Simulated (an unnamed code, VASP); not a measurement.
## Two plane-wave programs on Ag

```
Ag
1.0
     2.64104    0.00000    0.00000
     0.00000    2.64104    0.00000
     0.00000    0.00000    2.64104
Ag
1
Direct
  0.00000 0.00000 0.00000
```

The cell was built by a generator and needn't be a form met in nature.

Alike in both runs: task relaxation of cell and atoms; functional BLYP; k mesh 12 × 12 × 12; occupations fermi-dirac, width 0.1 eV; no spin polarisation.

```csv
,VASP,unnamed code
version,VASP 6.6.1,unnamed code
potentials or method,"VASP PAW PBE potentials, release 64 (Ag)","plane waves (420 eV) with PAW, scalar-relativistic"
plane-wave cutoff (eV),600,420
valence electrons in the cell,11,19
```

```csv
,VASP,unnamed code,unnamed code less VASP
relaxed volume (Å³/atom),22.53,22.45,-0.078
relaxed cell length with the largest relative difference (Å),2.824,2.821,-0.0033
energy change over the relaxation (meV/atom),-184,-181,+2.6
```

The two sets of potentials don't hold the same shells in valence.

Caveats: the volume moved by over 15 % (VASP); the PAW data sets were made with another functional, which shifts forces and pressure a little (VASP).

Run times:

- unnamed code: 3.6 s of wall time on 2 threads of an Arm Neoverse V1.

Each run was timed once on a host shared with other jobs, which can slow it. The unnamed code's time covers its whole relaxation, of 5 steps. The unnamed code was a development build.
